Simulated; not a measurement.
The calculation used DFT PBE, scalar-relativistic, plane waves, PAW. All cells share a 420 eV cutoff and Γ-centred k meshes spaced at most about 0.3 Å⁻¹ (about 0.25 or finer for metals, 2π included). No spin polarisation.

Each guess is relaxed in cell and atoms at zero pressure, on a coarse mesh first where it starts far from rest and then on a converged one. The steps can't lower the symmetry of the start, but it can rise. Energies are static (0 K, no zero-point motion).

Two unrelaxed guesses for Li4In:

A.

```xyz
5
Lattice="-2.6209 2.6209 2.6209 2.6209 -2.6209 2.6209 2.6209 2.6209 -2.6209" Properties=species:S:1:pos:R:3 pbc="T T T"
Li    1.3104    1.3104   -1.3104
Li    1.3104   -1.3104    1.3104
Li   -1.3104    1.3104    1.3104
Li    1.3104    1.3104    1.3104
In    0.0000    0.0000    0.0000
```

B.

```xyz
5
Lattice="-2.5830 2.5830 2.5830 2.5830 -2.5830 2.5830 2.5830 2.5830 -2.5830" Properties=species:S:1:pos:R:3 pbc="T T T"
Li    1.2915    1.2915   -1.2915
Li    1.2915   -1.2915    1.2915
Li   -1.2915    1.2915    1.2915
Li    1.2915    1.2915    1.2915
In    0.0000    0.0000    0.0000
```

Question: Which guess leads to the lower structure, and by how much?

Answer: Both fall into one structure. A: Im-3m at 14.4 Å³/atom → Im-3m at 26.5 Å³/atom; B: Im-3m at 13.8 Å³/atom → Im-3m at 26.5 Å³/atom. Conventional cell: a = 6.421 Å. Around Li lie 2 In at 2.78 Å and 6 Li at 3.21 Å; In has 8 Li at 2.78 Å.

```
Li In
1.0
    -3.21051    3.21051    3.21051
     3.21051   -3.21051    3.21051
     3.21051    3.21051   -3.21051
Li In
4 1
Direct
  0.00000 0.00000 0.50000
  0.00000 0.50000 0.00000
  0.50000 0.00000 0.00000
  0.50000 0.50000 0.50000
  0.00000 0.00000 0.00000
```

Cells without such a test can be saddle points. Shaken at random and relaxed again, the end of A falls into a cell with Li and In ordered on bcc sites, space group R-3m (No. 166), 280 meV/atom lower and the lowest form computed, so it is a saddle point or a shallow minimum. Even the lowest of the cells shown lies +0.06 eV/atom against the elements. Some candidate types were left out of the draw beforehand, so a known form may be missing.
